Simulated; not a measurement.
Computed with DFT PBE, scalar-relativistic, plane waves, PAW. The screen uses 420 eV, coarse Γ-centred meshes (up to 0.6 Å⁻¹ on the start cell), Gaussian smearing of 0.2 eV, tolerances of 0.08 eV/Å and 0.8 GPa and 16 steps at most, with the symmetry of each start kept. No spin polarisation. Energies are free energies per atom, good to about 0.1 eV/atom between metallic cells, end volumes are rough, and groups of ends are read at 0.1 Å.

Two unrelaxed guesses for Mg₅Te₃:

A.

```
CELL_PARAMETERS angstrom
6.29053 0.00000 0.00000
0.00000 6.29053 0.00000
0.00000 0.00000 5.83002
ATOMIC_POSITIONS crystal
Mg 0.81219 0.50000 0.00000
Mg 0.18781 0.50000 0.00000
Mg 0.50000 0.81219 0.00000
Mg 0.50000 0.18781 0.00000
Mg 0.00000 0.00000 0.50000
Te 0.50000 0.50000 0.00000
Te 0.00000 0.50000 0.50000
Te 0.50000 0.00000 0.50000
```

B.

```
CELL_PARAMETERS angstrom
3.56634 0.00000 0.00000
0.00000 3.56634 0.00000
0.00000 0.00000 14.12217
ATOMIC_POSITIONS crystal
Mg 0.00000 0.00000 0.87323
Mg 0.00000 0.00000 0.12677
Mg 0.00000 0.00000 0.37484
Mg 0.00000 0.00000 0.62516
Mg 0.50000 0.50000 0.00000
Te 0.50000 0.50000 0.24994
Te 0.50000 0.50000 0.50000
Te 0.50000 0.50000 0.75006
```

Question: Does the order of the two change on relaxation?

Answer: As given, B is lower by 2.26 eV/atom. Relaxed, B is lower by 0.30 eV/atom, so the order holds. A goes from P4/mmm at 28.8 Å³/atom to P4/mmm at 46.0 Å³/atom and gains 2.09 eV/atom. B goes from P4/mmm at 22.5 Å³/atom to P4/mmm at 25.3 Å³/atom and gains 0.13 eV/atom. The closest pair in A goes from Mg–Te at 1.96 Å to Mg–Te at 2.83 Å. The closest pair in B goes from Mg–Te at 3.06 Å to Mg–Te at 2.90 Å. At the end: counting Te atoms around Mg (those within 1.25 times the shortest such distance or 1.15 times the sum of covalent radii, 1.27 where that leaves under three; a plus sign parts nearer from farther groups; the shortest distance is added where it exceeds 1.18 times the sum of covalent radii; a slash parts the counts of unlike sites), A has Mg 3/4 from 4.3 Å and B has Mg 2/4/4+4.

Spin–orbit coupling, which can matter for Te, is left out. Mg atoms have no neighbour within bonding distance in P4/mmm at 46.0 Å³/atom, so such a cell has in effect fallen apart.

Cost: of two of the runs behind this (PBE cell relaxation; inputs of 8 atoms), the shorter needed 31 s of wall time and the longer 41 s, on one thread of Intel Xeon 6975P-C (Granite Rapids). Launch command: `dft run input.yaml --threads 1 --pin off --max-ram 2560MiB --backend cpu --events-out ev --progress --plain --runs-dir out`. The hosts were shared, so the times are rough. The program was a development build.
